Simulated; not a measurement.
An input:

```yaml
crystal:
  lattice:
    - [3.7740857714, 0.0, 0.0]
    - [-1.8870428857, 3.2684541541, 0.0]
    - [0.0, 0.0, 6.0914894021]
  atoms:
    - { symbol: Ho, position: [0.3333333333, 0.6666666667, 0.25], spin: 3.612 }
    - { symbol: Ho, position: [0.6666666667, 0.3333333333, 0.75], spin: 3.612 }
hamiltonian:
  xc: rpbe
  pseudopotentials:
    kind: paw
    paw:
      Ho: "pseudopotentials/Ho.paw"
basis:
  ecutwfc: 420
  fft_grid_basis: typed
kpoints:
  mp_grid: { grid: [13, 13, 7], shift: [0, 0, 0] }
magnetization:
  spin_polarized: true
scf:
  occupations: { method: fermi_dirac, width: 0.05 }
```

Terminal output

```
Warning: where this run starts from atoms, the 4f shell of Ho (site 0, from 0) starts with a moment of 3.52 μB, by Hund's first rule and in the place of the 3.61 μB that the deck gives it, the electrons of either spin spread evenly over its orbitals. The first iterations hold it so, then one of them chooses the order of the orbitals in the run's own bands; that SCF has its whole band count from the start. From atoms the spins of two such shells start parallel, and a state with them opposed can lie lower; the other sense is tried behind the close alone, where the run goes by scf.lower_state_search: standard or full and nothing bars that. To start from spheres of the given moment, with no order chosen, type scf.initial_density.shell_occupations: []
Warning: where this run starts from atoms, the 4f shell of Ho (site 1, from 0) starts with a moment of 3.52 μB, by Hund's first rule and in the place of the 3.61 μB that the deck gives it, the electrons of either spin spread evenly over its orbitals. The first iterations hold it so, then one of them chooses the order of the orbitals in the run's own bands; that SCF has its whole band count from the start. From atoms the spins of two such shells start parallel, and a state with them opposed can lie lower; the other sense is tried behind the close alone, where the run goes by scf.lower_state_search: standard or full and nothing bars that. To start from spheres of the given moment, with no order chosen, type scf.initial_density.shell_occupations: []
Engine: dft, x86_64-unknown-linux-gnu
Pseudopotentials: kind: paw
Pseudopotential: Ho, paw, valence charge 21, recommended cutoff 420 eV (normal) 
Functional definition: RPBE
  parameter kappa = 0.804
  parameter beta = 0.06672455060314922
  exchange = rpbe_x(kappa = kappa, mu = beta*pi^2/3)
  correlation = pbe_c(beta = beta)
Crystal: 2 atoms, lattice volume = 75.141 Å³
Basis set: ecut = 420 eV, 1473 PW (Γ)
Bands: 30, of which v1, the nominal top of the filled ones, is band 21 counted from 1 (20 counted from 0)
Symmetry: 24 space group operations
Space group: P63/mmc (ITA 194), of the structure as read, at distance tolerance 4.2e-5 Å
Magnetic group: BNS 194.263 (UNI 1493), of the structure as read, at distance tolerance 4.2e-5 Å
k-points: 84 of 1183
Non-local potential: Ho, projectors of the file, l = 0: 3, l = 1: 2, l = 2: 2, l = 3: 3
PAW form: soft (Blöchl's): semilocal exchange-correlation on the pseudo side does not see the compensation charge
PAW frozen core: Ho, regenerated for the run's functional, and the local potential with it (the file was generated under x = pbe(κ = 0.804, μ = 0.2195149727645171), c = pbe(β = 0.06672455060314922))
PAW one-centre angular grid: Ho, 590 points (default); XC on 64 Gauss nodes
Initial density: superposition of atomic densities (chi_scale 0.1, normalization cell)
Initial wavefunctions: pseudopotential atomic-orbital guess
Functional: x = rpbe, c = pbe(β = 0.06672455060314922)
SCF iter   1: F=—  HF=-22660.312246 eV  |F-HF|=—  |Δ(HF+E_count)|=         —  Δρ=1.36e-2 (↑4.74e-3 ↓1.36e-2)  dr2=1.83e-1  dr2_m=3.47e-2  M=7.017 μB ∫|m|=7.062 μB  β_m=0.30  ethr=3.10e-3  ⟨swp⟩=5.4  Hψ=18536  notcnv=0  defer=30
spin=Collinear: Kerker preconditioning applied to the charge; magnetization (m = ρ↑ − ρ↓) channel mixes plain (no charge-response kernel on spin).
SCF iter   2: F=—  HF=-22660.208175 eV  |F-HF|=—  |Δ(HF+E_count)|=   1.04e-1  Δρ=8.39e-3 (↑4.57e-3 ↓8.39e-3)  dr2=8.61e-2  dr2_m=1.73e-2  M=6.984 μB ∫|m|=7.053 μB  β_m=0.61  ethr=4.35e-4  ⟨swp⟩=3.1  Hψ=8511  notcnv=0  defer=23
SCF iter   3: F=—  HF=-22660.313354 eV  |F-HF|=—  |Δ(HF+E_count)|=   1.05e-1  Δρ=6.01e-3 (↑3.20e-3 ↓6.01e-3)  dr2=6.48e-2  dr2_m=1.87e-3  M=6.892 μB ∫|m|=7.100 μB  β_m=0.50  ethr=2.05e-4  ⟨swp⟩=3.0  Hψ=9543  notcnv=0  defer=23
SCF iter   4: F=—  HF=-22660.230946 eV  |F-HF|=—  |Δ(HF+E_count)|=   8.24e-2  Δρ=1.74e-3 (↑1.39e-3 ↓1.74e-3)  dr2=5.51e-3  dr2_m=5.26e-4  M=6.825 μB ∫|m|=7.094 μB  β_m=0.75  ethr=1.54e-4  ⟨swp⟩=3.3  Hψ=10874  notcnv=0  defer=22
...
SCF iter  15: F=—  HF=-22661.733132 eV  |F-HF|=—  |Δ(HF+E_count)|=   3.79e-5  Δρ=4.80e-5 (↑2.67e-5 ↓4.80e-5)  dr2=2.78e-6  dr2_m=4.97e-7  M=7.216 μB ∫|m|=7.221 μB  β_m=0.99  ethr=4.04e-8  ⟨swp⟩=2.8  Hψ=23017  notcnv=0  defer=46
SCF iter  16: F=—  HF=-22661.733139 eV  |F-HF|=—  |Δ(HF+E_count)|=   6.45e-6  Δρ=1.85e-5 (↑1.07e-5 ↓1.85e-5)  dr2=1.74e-7  dr2_m=1.11e-7  M=7.213 μB ∫|m|=7.219 μB  β_m=1.00  ethr=6.61e-9  ⟨swp⟩=2.2  Hψ=22333  notcnv=0  defer=46
SCF iter  17: F=—  HF=-22661.733142 eV  |F-HF|=—  |Δ(HF+E_count)|=   3.01e-6  Δρ=1.09e-5 (↑6.12e-6 ↓1.09e-5)  dr2=5.60e-8  dr2_m=3.61e-8  M=7.220 μB ∫|m|=7.226 μB  β_m=1.00  ethr=4.13e-10  ⟨swp⟩=3.5  Hψ=27950  notcnv=0  defer=46
SCF iter  18: F=—  HF=-22661.733142 eV  |F-HF|=—  |Δ(HF+E_count)|=   7.01e-7  Δρ=6.33e-6 (↑3.79e-6 ↓6.33e-6)  dr2=1.20e-8  dr2_m=1.33e-8  M=7.220 μB ∫|m|=7.225 μB  β_m=1.00  ethr=1.33e-10  ⟨swp⟩=3.3  Hψ=26887  notcnv=0  defer=46
SCF iter  19: F=—  HF=-22661.733143 eV  |F-HF|=—  |Δ(HF+E_count)|=   2.06e-7  Δρ=5.24e-6 (↑3.49e-6 ↓5.24e-6)  dr2=3.65e-9  dr2_m=1.05e-8  M=7.222 μB ∫|m|=7.227 μB  β_m=1.00  ethr=2.87e-11  ⟨swp⟩=3.9  Hψ=28807  notcnv=0  defer=46
SCF iter  20: F=—  HF=-22661.733143 eV  |F-HF|=—  |Δ(HF+E_count)|=   2.97e-7  Δρ=4.30e-6 (↑1.73e-6 ↓4.30e-6)  dr2=5.86e-9  dr2_m=3.82e-9  M=7.220 μB ∫|m|=7.226 μB  β_m=1.00  ethr=8.70e-12  ⟨swp⟩=4.2  Hψ=31199  notcnv=0  defer=46
SCF iter  21: F=-22661.733143 eV  HF=-22661.733143 eV  |F-HF|=2.12e-8  |Δ(HF+E_count)|=   1.55e-7  Δρ=7.05e-6 (↑2.11e-6 ↓7.05e-6)  dr2=2.24e-8  dr2_m=1.09e-8  M=7.220 μB ∫|m|=7.226 μB  ethr=8.70e-12  ⟨swp⟩=2.5  Hψ=39207  notcnv=0
SCF 2 converged in 21 iterations: F = -22661.733143 eV  dr2 = 2.24e-8
SCF converged after 21 iterations
Magnetization: 7.2199 μB (24.6100 up, 17.3900 down)
Absolute magnetization: 7.2178 μB (∫|ρ↑−ρ↓|, with the PAW one-centre terms)
Spin contamination: 0.0758 ħ² per cell (⟨S²⟩ above its minimum at these occupations)
Per-site moments (μB) at R_I (Å): [(3.539155073415566, 1.5447818561382674), (3.539155073415565, 1.5447818561382674)]
Free energy (F): -22661.733143 eV
Harris-Foulkes:  -22661.733143 eV  (|F-HF|=2.12e-8)
Internal energy: -22661.656019 eV  (E = F + TS)
E sigma→0 (E₀):  -22661.694581 eV
Entropy (-TS):   -0.077124 eV (-38.562 meV/atom)
Fermi energy:    10.305101 eV
--- Per-component energies (eV) ---
  E_band       = -72.793360
  E_kinetic    = 726.802944
  E_local      = -8326.549727  (includes V_loc(G=0)·N_el)
  E_nonlocal   = 1275.175472
  E_hartree    = 3564.052777
  E_xc         = -383.300300
  E_vxc        = -437.485723  (∫ρ·V_xc dr)
  E_paw        = -14041.677249  (= ΣΔE_a)
  E_vpaw       = -438.824937  (= ΣTr[D̂ρ^β])
  E_aug_tail   = 0.000077  (compensation charges beyond the density's cutoff)
  E_ewald      = -5475.869204
  E_core_change = -0.290810  (= ΣΔE_core)
  E_smearing   = -0.077124  (= −TS)
  E_closure    = -0.000000  (closes the sum)
  Σ components = -22661.733143   (vs F -22661.733143, Δ=0.00e0)
--- Band table (eV; the first three rows and the last of 400) ---
  k-point 0 ↑: bands = ["-37.9128", "-37.8899", "-13.1357", "-12.8334", "-12.8334", "-12.7800", "-12.7800", "-12.7578", "5.4156", "7.3724", "7.3724", "7.3765", "7.3891", "7.3891", "7.3901", "7.8588", "7.8878", "8.2103", "8.2473", "8.2869", "8.2869", "8.2963", "8.2963", "8.4624", "10.7279", "12.4870", "12.4870", "12.5735", "13.0442", "13.0442"]
  k-point 1 ↑: bands = ["-37.9117", "-37.8910", "-13.1178", "-12.8308", "-12.8308", "-12.7827", "-12.7827", "-12.7773", "5.5343", "7.3732", "7.3732", "7.3764", "7.3884", "7.3884", "7.3899", "7.8540", "7.8912", "8.1836", "8.2471", "8.2875", "8.2875", "8.2970", "8.2970", "8.2986", "10.7623", "12.4336", "12.4336", "12.4441", "12.9490", "12.9490"]
  k-point 2 ↑: bands = ["-37.9085", "-37.8942", "-13.0671", "-12.8316", "-12.8234", "-12.8234", "-12.7901", "-12.7901", "5.8789", "7.3753", "7.3753", "7.3760", "7.3866", "7.3866", "7.3895", "7.7280", "7.8593", "7.8985", "8.2181", "8.2559", "8.2893", "8.2893", "8.2980", "8.2980", "10.9207", "12.1028", "12.3692", "12.3692", "12.7358", "12.7358"]
  k-point 199 ↓: bands = ["-36.3236", "-36.3213", "-11.9486", "-11.9210", "-11.8925", "-11.8196", "-11.7795", "-11.7483", "9.7680", "9.8033", "9.9043", "9.9211", "9.9251", "9.9331", "9.9437", "10.2430", "10.2805", "10.3208", "10.3482", "10.4905", "11.2273", "11.2564", "11.2749", "11.2852", "11.3350", "11.3479", "11.9437", "11.9456", "13.0711", "15.4598"]
```

The f occupation was not exhaustively searched.

The run behind this (2 atoms in its input) took 76 s of wall time on 4 threads (processor not recorded). The program was a development build.
